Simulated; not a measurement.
# NaInO2: the cost of one run

Method: DFT PBE, scalar-relativistic, plane waves, PAW.

## 1. Starting point

Symmetry: R-3m, No. 166, trigonal system. Conventional cell: a = 3.246 Å, b = 3.246 Å, c = 16.278 Å, α = 90.00°, β = 90.00°, γ = 120.00°. Around Na (site symmetry -3m) lie 6 O at 2.43 Å. In (site symmetry -3m) has 6 O at 2.21 Å as nearest neighbours. O (site symmetry 3m) has 3 In at 2.21 Å and 3 Na at 2.43 Å as nearest neighbours.

As a file:

```xyz
4
Lattice="1.6229 0.9370 5.4261 -1.6229 0.9370 5.4261 0.0000 -1.8739 5.4261" Properties=species:S:1:pos:R:3 pbc="T T T"
Na    0.0000    0.0000    8.1392
In    0.0000    0.0000    0.0000
O     0.0000    0.0000   12.0207
O     0.0000    0.0000    4.2577
```

The structure comes from the Materials Project (structure only).

(A quick probe on a coarse mesh, which set the mesh and smearing, is not shown.)

## 3. The relaxation

Contents of input.yaml:

```yaml
crystal:
  lattice:
    - [1.6228770502, 0.9369685018, 5.4261265809]
    - [-1.6228770502, 0.9369685018, 5.4261265809]
    - [0.0, -1.8739370036, 5.4261265809]
  atoms:
    - { symbol: Na, position: [0.5, 0.5, 0.5] }
    - { symbol: In, position: [0.0, 0.0, 0.0] }
    - { symbol: O, position: [0.73844513, 0.73844513, 0.73844513] }
    - { symbol: O, position: [0.26155487, 0.26155487, 0.26155487] }
basis:
  ecutwfc: 420
kpoints:
  mp_grid: { grid: [12, 12, 12] }
hamiltonian:
  xc: pbe
scf:
  occupations: { method: gaussian, width: 0.02 }
output:
  forces: true
  stress: true
  eigenvalues: true
  write_density: true
  write_potential: true
  elf: true
  volumetric_format: npy
relax:
  adjacent_minimum: "off"
  f_tol: 0.005
  max_steps: 80
  cell: { stress_tol: 0.05 }
```

Command:

```sh
$ dft run input.yaml --threads 4 --pin off --max-ram 9216MiB --backend cpu --events-out ev --progress --plain --runs-dir out
```

What time and memory should one allow on 4 threads of Intel Xeon Platinum 8488C (Sapphire Rapids), shared host?

About 14 s, with a peak of 0.58 GiB.
